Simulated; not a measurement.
Method: DFT PBE, scalar-relativistic, plane waves, PAW. Settings: cutoff 420 eV, Γ-centred meshes spaced at most about 0.3 Å⁻¹, and about 0.25 Å⁻¹ or finer for metals (2π included), Gaussian smearing. No spin polarisation in the final relaxations.

Each of these unrelaxed guesses is relaxed in cell and atoms within its symmetry. A guess keeps its type if space group and coordination stay and the shape of the cell changes little (axis ratios within about 15 %, angles within 6°); the volume may change.

1. Ti3W2

Space group P6_3/mmc (No. 194). a = 2.818 Å, b = 2.818 Å, c = 22.525 Å, α = 90.00°, β = 90.00°, γ = 120.00°
| atom | site | symmetry | x | y | z |
| --- | --- | --- | --- | --- | --- |
| Ti | 4f | 3m. | 0.3333 | 0.6667 | 0.0500 |
| Ti | 2c | -6m2 | 0.3333 | 0.6667 | 0.2500 |
| W | 4f | 3m. | 0.3333 | 0.6667 | 0.8500 |

2. Ga4AsN3

Space group Pm-3m (No. 221). a = 5.052 Å, b = 5.052 Å, c = 5.052 Å, α = 90.00°, β = 90.00°, γ = 90.00°
```csv
atom,site,symmetry,x,y,z
Ga,3d,4/mm.m,0.0000,0.5000,0.0000
Ga,1b,m-3m,0.5000,0.5000,0.5000
As,1a,m-3m,0.0000,0.0000,0.0000
N,3c,4/mm.m,0.5000,0.0000,0.5000
```

3. Te5Mo

Space group P4/mmm (No. 123). a = 4.970 Å, b = 4.970 Å, c = 5.597 Å, α = 90.00°, β = 90.00°, γ = 90.00°
```tsv
atom	site	symmetry	x	y	z
Te	4m	m2m.	0.3383	0.0000	0.5000
Te	1d	4/mmm	0.5000	0.5000	0.5000
Mo	1a	4/mmm	0.0000	0.0000	0.0000
```

4. Sn4SeS3

Space group R-3m:H (No. 166). a = 4.212 Å, b = 4.212 Å, c = 41.270 Å, α = 90.00°, β = 90.00°, γ = 120.00°
```csv
atom,site,symmetry,x,y,z
Sn,6c,3m,0.3333,0.6667,0.2917
Sn,6c,3m,0.6667,0.3333,0.2083
Se,3a,-3m,0.0000,0.0000,0.0000
S,6c,3m,0.0000,0.0000,0.2500
S,3b,-3m,0.3333,0.6667,0.1667
```

Question: Which keep their type?

Answer: Guesses 1, 2 and 4 keep their type.

| guess | kept | start group | end group | V start (Å³/atom) | V end | b/a and c/a, end over start | nearest neighbours start | nearest neighbours end |
| --- | --- | --- | --- | --- | --- | --- | --- | --- |
| 1 | yes | P6_3/mmc | P6_3/mmc | 15.5 | 16.7 | 1.00, 1.07 | Ti 12, W 12 | Ti 12, W 12 |
| 2 | yes | Pm-3m | Pm-3m | 16.1 | 12.6 | 1.00, 1.00 | As 6, Ga 6, N 6 | As 6, Ga 6, N 6 |
| 3 | no | P4/mmm | P4/mmm | 23.0 | 35.7 | 1.00, 0.34 | Mo 8, Te 1/8 | Mo 10, Te 2/4 |
| 4 | yes | R-3m | R-3m | 26.4 | 25.7 | 1.00, 1.00 | S 6, Se 6, Sn 6 | S 6, Se 6, Sn 6 |

Neighbours count within 15 % of an atom's shortest distance; end groups are read at 0.02 Å (0.05 Å in metals).

No dispersion correction is applied, so the spacing and binding between layers, chains or molecules are poorly described (Te5Mo P4/mmm). Spin–orbit coupling, which can matter for Te and W, is left out. Cells relaxed within their symmetry can be saddle points.

In counts of neighbours, a slash parts the counts of unlike sites.

Run times: 4 of the runs behind this (PBE cell relaxation; inputs of 6 to 10 atoms) took 80 s to 14 min of wall time each, on one thread of Arm Neoverse V2 or Intel Xeon at 2.5 GHz (Skylake/Cascade Lake). Launch command: `dft run input.yaml --threads 1 --pin off --max-ram 2560MiB --backend cpu --events-out ev --progress --plain --runs-dir out`. The hosts were shared, and the program was a development build.
